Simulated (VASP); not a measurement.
# Al (Fd-3m) in VASP: a series of runs, part 2 of 2

VASP 6.6.1. The steps go on from the part before.

## Step 3: Electric field gradients, PBE (volume scaled by 0.98, PAW files)

INCAR reads:

```
ALGO = Normal
EDIFF = 1E-8
ENCUT = 520
GGA = PE
ISIF = 2
ISMEAR = -1
LASPH = T
LCHARG = F
LEFG = T
LREAL = F
LWAVE = F
NBANDS = 10
NELM = 100
PREC = Accurate
SIGMA = 0.08
```

KPOINTS reads:

```
k-points
0
Gamma
  9 9 9
```

POSCAR reads:

```
Al
1.0
    0.0000000000      3.0030563945      3.0030563945
    3.0030563945      0.0000000000      3.0030563945
    3.0030563945      3.0030563945      0.0000000000
Al
2
Direct
    0.0000000000      0.0000000000      0.0000000000
    0.2500000000      0.2500000000      0.2500000000
```

Potentials or basis: VASP PAW PBE potentials, release 64 (Al).

Command:

```console
cat potpaw_PBE.64/Al/POTCAR > POTCAR
mpirun -np 1 vasp_std > vasp.out
```

OUTCAR:

```text
EDIFF = 1E-8
   ENCUT = 520
   GGA = PE
   ISIF = 2
   ISMEAR = -1
   LASPH = T
   LREAL = F
   NELM = 100
   PREC = Accurate

 ion  position               nearest neighbor table
   1  0.000  0.000  0.000-   2 2.60   2 2.60   2 2.60   2 2.60
   2  0.250  0.250  0.250-   1 2.60   1 2.60   1 2.60   1 2.60

  LATTYP: Found a face centered cubic cell.
 ALAT       =     6.0061127890

  Lattice vectors:

 A1 = (   0.0000000000,   3.0030563945,   3.0030563945)
 A2 = (   3.0030563945,   0.0000000000,   3.0030563945)
 A3 = (   3.0030563945,   3.0030563945,   0.0000000000)

Analysis of symmetry for initial positions (statically):
=====================================================================
 Subroutine PRICEL returns:
 Original cell was already a primitive cell.

 Routine SETGRP: Setting up the symmetry group for a
 face centered cubic supercell.

 Subroutine GETGRP returns: Found 48 space group operations
 (whereof 24 operations were pure point group operations)
 out of a pool of 48 trial point group operations.

The static configuration has the point symmetry T_d .
 The point group associated with its full space group is O_h .

Analysis of symmetry for dynamics (positions and initial velocities):
=====================================================================
 Subroutine PRICEL returns:
 Original cell was already a primitive cell.

 Routine SETGRP: Setting up the symmetry group for a
 face centered cubic supercell.

 Subroutine GETGRP returns: Found 48 space group operations
 (whereof 24 operations were pure point group operations)
 out of a pool of 48 trial point group operations.

The dynamic configuration has the point symmetry T_d .
 The point group associated with its full space group is O_h .

 Subroutine INISYM returns: Found 48 space group operations
 (whereof 24 operations are pure point group operations),
 and found     1 'primitive' translations

----------------------------------------------------------------------------------------

                                     Primitive cell

  volume of cell :      54.1652

  direct lattice vectors                    reciprocal lattice vectors
     0.000000000  3.003056395  3.003056395    -0.166497040  0.166497040  0.166497040
     3.003056395  0.000000000  3.003056395     0.166497040 -0.166497040  0.166497040
     3.003056395  3.003056395  0.000000000     0.166497040  0.166497040 -0.166497040

  length of vectors
     4.246963082  4.246963082  4.246963082     0.288381332  0.288381332  0.288381332

  position of ions in fractional coordinates (direct lattice)
     0.000000000  0.000000000  0.000000000
     0.250000000  0.250000000  0.250000000

  ion indices of the primitive-cell ions
   primitive index   ion index
                 1           1
                 2           2

----------------------------------------------------------------------------------------

 KPOINTS: k-points

[... 81 lines left out ...]
   EFERMI =   0.00;   METHOD = LEGACY
   ISMEAR =    -1;   SIGMA  =   0.08  broadening in eV -4-tet -1-fermi 0-gaus
   EFERMI_NEDOS =   21; number of points for ismear=-14 and -15
   IALGO  =     38    algorithm
   IMIX   =      4    mixing-type and parameters
     AMIX     =   0.40;   BMIX     =  1.00
     AMIX_MAG =   1.60;   BMIX_MAG =  1.00
  volume/ion in A,a.u.               =      27.08       182.76
  Fermi-wavevector in a.u.,A,eV,Ry     =   0.786234  1.485767  8.410628  0.618164
  Thomas-Fermi vector in A             =   1.890731
   LORBIT       =      0    0 simple, 1 ext, 2 COOP (PROOUT), +10 PAW based schemes
   GGA     = PE    functional components
   LHFCALC =     F    Hartree Fock is set to
   AEXX    =    0.0000 exact exchange contribution
   IVDW    =     0    specifies the selected vdW correction
   LEPSILON=     F    determine dielectric tensor
   LRPA    =     F    only Hartree local field effects (RPA)
 non-spin polarized calculation
  energy-cutoff  :      520.00
  volume of cell :       54.17
 maximum number of plane-waves:      1469
   NGX = 15   NGY = 15   NGZ = 15

 number of electron       6.0000000 magnetization

 Free energy of the ion-electron system (eV)
  ---------------------------------------------------
  ext. energy  EPLUGINS =         0.00000000
  ---------------------------------------------------
  free energy    TOTEN  =        -6.01436809 eV

  energy without entropy =       -5.98247194  energy(sigma->0) =       -5.99842002

 E-fermi :   2.9203     XC(G=0):  -8.1999

 val. band max:        2.8832558149   @ k =   0.3333   0.3333   0.0000
 cond. band min:       2.9666862177   @ k =   0.3333   0.2222   0.0000
 fundamental gap:      0.0834304028
 Fermi energy:         2.9203212231

 k-point     1 :       0.0000    0.0000    0.0000
  band No.  band energies     occupation
      1      -5.0256      2.00000
      2       5.0470      0.00000
      3       5.0470      0.00000
      4       5.0470      0.00000
      5       6.8987      0.00000
      6       6.8987      0.00000
      7       6.8987      0.00000
      8       8.2889      0.00000
      9      10.8074      0.00000
     10      10.8355      0.00000
[... 287 lines left out ...]
 k-point    24 :       0.4444    0.4444    0.0000
  band No.  band energies     occupation
      1      -2.1809      2.00000
      2      -0.7013      2.00000
      3       2.5532      1.97989
      4       2.5532      1.97989
      5       4.9440      0.00000
      6       5.2200      0.00000
      7      12.7439      0.00000
      8      12.7439      0.00000
      9      13.9931      0.00000
     10      14.5952      0.00000

 [... further k-points ...]

------------------------ aborting loop because EDIFF is reached ----------------------------------------

  FORCE on cell =-STRESS in cart. coord.  units (eV):
  Direction    XX          YY          ZZ          XY          YZ          ZX
  --------------------------------------------------------------------------------------
  -------------------------------------------------------------------------------------
  Total        0.2570023      0.2570023      0.2570023      0.0000000      0.0000000      0.0000000
  in kB        7.6019874      7.6019874      7.6019874      0.0000000      0.0000000      0.0000000
  external PRESSURE =       7.6019874 kB  Pullay stress =       0.0000000 kB

 VOLUME and BASIS-vectors are now :
 -----------------------------------------------------------------------------
  energy-cutoff  :      520.00
  volume of cell :       54.17
      direct lattice vectors                 reciprocal lattice vectors
     0.000000000  3.003056395  3.003056395    -0.166497040  0.166497040  0.166497040
     3.003056395  0.000000000  3.003056395     0.166497040 -0.166497040  0.166497040
     3.003056395  3.003056395  0.000000000     0.166497040  0.166497040 -0.166497040

 POSITION                                       TOTAL-FORCE (eV/Angst)
 -----------------------------------------------------------------------------------
      0.00000      0.00000      0.00000         0.000000      0.000000      0.000000
      1.50153      1.50153      1.50153        -0.000000     -0.000000     -0.000000
 -----------------------------------------------------------------------------------
    total drift:                               -0.000000     -0.000000      0.000000

  FREE ENERGIE OF THE ION-ELECTRON SYSTEM (eV)
  ---------------------------------------------------
  free  energy   TOTEN  =        -6.0143680852 eV

  energy  without entropy=       -5.9824719450  energy(sigma->0) =       -5.99842002

 Electric field gradients (V/A^2)
---------------------------------------------------------------------
 ion       V_xx      V_yy      V_zz      V_xy      V_xz      V_yz
---------------------------------------------------------------------
   1      -0.000     0.000     0.000     0.000     0.000     0.000
   2      -0.000     0.000     0.000     0.000     0.000     0.000
---------------------------------------------------------------------

 Electric field gradients after diagonalization (V/A^2)
 (convention: |V_zz| > |V_xx| > |V_yy|)
----------------------------------------------------------------------
 ion       V_xx      V_yy      V_zz     asymmetry (V_yy - V_xx)/ V_zz
----------------------------------------------------------------------
   1      -0.000    -0.000     0.000       0.000
   2      -0.000    -0.000     0.000       0.000
----------------------------------------------------------------------

           NMR quadrupolar parameters

 Cq : quadrupolar parameter    Cq=e*Q*V_zz/h
 eta: asymmetry parameters     (V_yy - V_xx)/ V_zz
 Q  : nuclear electric quadrupole moment in mb (millibarn)
----------------------------------------------------------------------
 ion       Cq(MHz)       eta       Q (mb)
----------------------------------------------------------------------
   1       0.000       0.000       1.000
   2       0.000       0.000       1.000
----------------------------------------------------------------------
```

stdout:

```text
POSCAR found type information on POSCAR Al
 POSCAR found :  1 types and       2 ions
 scaLAPACK will be used
 LDA part: xc-table for (Slater+PW92), standard interpolation
 POSCAR, INCAR and KPOINTS ok, starting setup
 FFT: planning ... GRIDC
 FFT: planning ... GRID_SOFT
 FFT: planning ... GRID
 WAVECAR not read
 entering main loop
ion   1

ion   2
```

Wall time 9.7 s (1 thread of Intel Xeon Platinum 8375C at 2.90GHz (Ice Lake), shared host); peak memory 0.17 GiB.

What came out:

```
Free energy            : -6.0144 eV
Pressure               : 0.8 GPa
Band gap on the k mesh : none (metal or under the smearing width)
```

Electric field gradients, principal values (V/Å²):
```tsv
atom	Vxx	Vyy	Vzz
1 Al	0.000	0.000	0.000
2 Al	0.000	0.000	0.000
```
